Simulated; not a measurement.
The calculation used an electronic-structure code, DFT PBE, scalar-relativistic, plane waves, PAW. All cells share a 420 eV cutoff and Γ-centred k meshes spaced about 0.3 Å⁻¹ or finer (0.25 for metals, 2π included). No spin polarisation.

All energies are static (0 K, no zero-point motion).

Two relaxed structures of BeCd2S3:

A.

Space group Cc (No. 9). a = 6.762 Å, b = 11.931 Å, c = 6.680 Å, α = 90.00°, β = 107.89°, γ = 90.00°
```json
{"atom": "Be", "site": "4a", "symmetry": "1", "x": "0.5037", "y": "0.4244", "z": "0.5063"}
{"atom": "Cd", "site": "4a", "symmetry": "1", "x": "0.5048", "y": "0.0858", "z": "0.5017"}
{"atom": "Cd", "site": "4a", "symmetry": "1", "x": "0.9968", "y": "0.2398", "z": "0.5006"}
{"atom": "S", "site": "4a", "symmetry": "1", "x": "0.8323", "y": "0.4147", "z": "0.6033"}
{"atom": "S", "site": "4a", "symmetry": "1", "x": "0.9003", "y": "0.0609", "z": "0.6613"}
{"atom": "S", "site": "4a", "symmetry": "1", "x": "0.3871", "y": "0.2756", "z": "0.6020"}
```

B.

Space group Cmc2_1 (No. 36). a = 11.813 Å, b = 6.832 Å, c = 6.353 Å, α = 90.00°, β = 90.00°, γ = 90.00°
| atom | site | symmetry | x | y | z |
| --- | --- | --- | --- | --- | --- |
| Be | 4a | m.. | 0.5000 | 0.6528 | 0.4985 |
| Cd | 8b | 1 | 0.6590 | 0.1736 | 0.4955 |
| S | 8b | 1 | 0.6459 | 0.8104 | 0.5936 |
| S | 4a | m.. | 0.5000 | 0.3781 | 0.6579 |

Question: Which would you expect to be lower, and how large is the difference?

Answer: B is lower, by 16 meV/atom. A has Be and Cd ordered on zinc blende sites, space group Cc (No. 9), 21.4 Å³/atom and a gap of 1.82 eV on its mesh; B has Be and Cd ordered on wurtzite sites, space group Cmc2_1 (No. 36), 21.4 Å³/atom and a gap of 1.97 eV. In A, Be has 4 S at 2.12–2.20 Å; Cd on its first site is surrounded by 4 S at 2.54–2.57 Å; around S on its first site lie 1 Be at 2.12 Å and 3 Cd at 2.54–2.56 Å; 3 more sites not described. In B, Be has 4 S at 2.12–2.17 Å; Cd has 4 S at 2.56 Å; S on a site of symmetry 1 has 1 Be at 2.12 Å and 3 Cd at 2.56 Å; 1 more site not described. Both come from trial cells of a structure search.

Kohn–Sham gaps at this level usually fall short of measured ones. With atoms moved at random, A and B came back.

Wall time of the runs, where recorded: PBE cell relaxation (2 runs, 12 atoms), 4.8 to 5.8 min each on one thread; PBE phonon run, 16 min on 3 threads. They ran on Intel Xeon at 2.7 GHz. Launch command of the longest: `dft run input.yaml --threads 3 --pin off --max-ram 7680MiB --backend cpu --events-out ev --progress --plain --runs-dir out`. Each time covers all that its run computed. The hosts were shared, so the times are rough. The program was a development build.
